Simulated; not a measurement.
# Two states of LaFeO3

```xyz
10
Lattice="3.9349 0.0000 0.0000 0.0000 3.9349 0.0000 0.0000 0.0000 7.8698" Properties=species:S:1:pos:R:3 pbc="T T T"
Fe    0.0000    0.0000    0.0000
Fe    0.0000    0.0000    3.9349
O     1.9674    0.0000    0.0000
O     1.9674    0.0000    3.9349
O     0.0000    1.9674    0.0000
O     0.0000    1.9674    3.9349
O     0.0000    0.0000    1.9674
O     0.0000    0.0000    5.9023
La    1.9674    1.9674    1.9674
La    1.9674    1.9674    5.9023
```

Method: PBE, with U_eff = 5.42 eV on Fe d (all-electron-ortho-atomic projectors); PAW, plane waves to 420 eV, 6×6×3 Γ-centred mesh, fermi-dirac occupations (width 0.0587 eV), atoms fixed.

State A: Fe1 up, Fe2 up (collinear spin). State B: Fe1 down, Fe2 up (collinear spin).

Problem. Which state is lower, and how do they differ?

Solution. State B is lower by 26.1 meV an atom at zero smearing.

```
state  free energy (meV/atom)  largest moment in a small sphere (μB)  net moment (μB/cell)  gap on mesh (eV)  pressure (GPa)  largest force (eV/Å)
    A                    26.0                                   3.98                 10.00              0.56             4.4                  0.00
    B                     0.0                                   3.93                  0.00              0.64             3.8                  0.00
```

Origin: a known structure type with other elements, at an estimated volume, so it need not be a known compound. Caveats: gaps of Fe, Co and Ni magnets come out low on these datasets; an odd or shifted mesh can miss the band edges, so this level's true gap may be smaller.

Run times: of two timed runs behind this (inputs of 10 atoms), the shorter needed 47 s of wall time and the longer 62 s, on 2 threads (processor not recorded). The program was a development build.
